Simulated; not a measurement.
The guess for Ti2Ge5Ru was proposed by analogy with related compounds (P4/mmm, No. 123). Its size is a guess.

```
Ti Ge Ru
1.0
     4.04000    0.00000    0.00000
     0.00000    4.04000    0.00000
     0.00000    0.00000    8.08000
Ti Ge Ru
2 5 1
Cartesian
  0.0000 0.0000 0.0000
  0.0000 0.0000 4.0400
  0.0000 2.0200 6.1812
  2.0200 0.0000 6.1812
  0.0000 2.0200 1.8988
  2.0200 0.0000 1.8988
  2.0200 2.0200 4.0400
  2.0200 2.0200 0.0000
```

All numbers below come from DFT PBE, scalar-relativistic, plane waves, PAW. Cutoff 420 eV, Gaussian smearing, Γ-centred meshes. Cell and atoms relax first on a coarse mesh, the cell is then made exact in the group found at 0.06 to 0.08 Å, and last on a converged mesh; the steps can't lower the symmetry of their start. No spin polarisation.

A guess keeps its type if space group and coordination stay and the shape of the cell changes little (axis ratios within about 15 %, angles within 6°); the volume may change.

Question: Will the relaxed cell still be of the starting type?

Answer: It keeps its type. The symmetry stays P4/mmm (No. 123). The volume per atom shrinks by 2.4 %, from 16.5 to 16.1 Å³. The shortest distance goes from 2.77 Å (Ge–Ru and Ti–Ge) to 2.69 Å (Ge–Ru and Ti–Ge). The ratio c/a of the conventional cell changes by a factor of 0.88. Counting neighbours within 15 % of an atom's shortest distance, the start has Ge 12, Ru 12, Ti 12 and the end Ge 12, Ru 12, Ti 12.

The zero of energy is the elements' standard structures at the same level; no fitted shifts are applied.

Question: At what energy does it end?

Answer: −0.15 eV/atom.

The last run used an 8×8×4 mesh (in the run's order of axes) for its 8-atom cell and Gaussian smearing of 0.10 eV. Symmetry constrained the relaxation, so the result can be a saddle point. Another cell of the same search, in P4/mbm, lies 24 meV/atom lower, so this cell isn't the stable form at this level.

Wall time of the runs, where recorded: PBE single point (8 atoms), 77 s; PBE cell relaxation (3 runs, 8 to 16 atoms), 84 s to 13 min each. They ran on one thread of Intel Xeon at 2.5 GHz (Skylake/Cascade Lake). Launch command: `dft run input.yaml --threads 1 --pin off --max-ram 2560MiB --backend cpu --events-out ev --progress --plain --runs-dir out`. The times give a sense of scale, and aren't a controlled comparison. The hosts were shared, so the times are rough. The program was a development build.
